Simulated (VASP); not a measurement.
**VASP inputs for MoSe2 (1T (CdI2) bulk)**

INCAR

```
GGA = CA
PREC = Accurate
EDIFF = 1E-7
LWAVE = .FALSE.
NELM = 120
IBRION = -1
ENCUT = 520
LCHARG = .FALSE.
NBANDS = 20
LASPH = .TRUE.
LREAL = .FALSE.
NSW = 0
ISIF = 2
ISMEAR = -1
SIGMA = 0.02
```

KPOINTS

```
KPOINTS created by Atomic Simulation Environment
0
Gamma
12 12 4
0 0 0
```

KPOINTS_OPT

```
special points
7
Reciprocal
0.0000000000 0.0000000000 0.0000000000 1
0.5000000000 0.0000000000 0.0000000000 1
0.3333333333 0.3333333333 0.0000000000 1
0.0000000000 0.0000000000 0.5000000000 1
0.5000000000 0.0000000000 0.5000000000 1
0.3333333333 0.3333333333 0.5000000000 1
0.2000000000 0.2000000000 0.5000000000 1
```

POSCAR

```
Mo Se
 1.0000000000000000
     3.3028517915759221   -0.0000000000293316    0.0000000000000000
    -1.6514258957625592    2.8603535564543603    0.0000000000000000
     0.0000000000000000    0.0000000000000000    6.5200580410281717
 Mo  Se
   1   2
Cartesian
  0.0000000000000000  0.0000000000000000  0.0000000000000000
  0.0000000000169344  1.9069023709597965  1.6849302138856392
  1.6514258957964287  0.9534511854652323  4.8351278271425313
```

VASP ran with the recommended LDA PAW datasets (26 valence electrons in the cell).

Task: Predict the results.

Result: gap between bands v and c -0.89 eV (bands overlap: a metal); least direct gap 0.00 eV; pressure -4.2 GPa; largest force 0.15 eV/Å.

Band v is the last that the valence electrons fill when counted band by band, and c is the next. Levels in eV from the top of v:

```csv
point,v−1,v,c,c+1
Γ,-1.50,-1.50,-0.25,-0.25
M,-2.52,-2.07,0.23,0.69
K,-4.18,0.00,0.00,0.02
A,-1.51,-1.08,-0.38,-0.38
L,-2.83,-1.79,0.23,0.82
H,-4.34,-0.62,-0.62,0.06
```

Time and hardware: the LDA single point behind this (3 atoms in its input) needed 2 min on one MPI rank of Intel Xeon Platinum 8488C. Command: `mpirun -np 1 vasp_std`. The host was shared with other jobs.
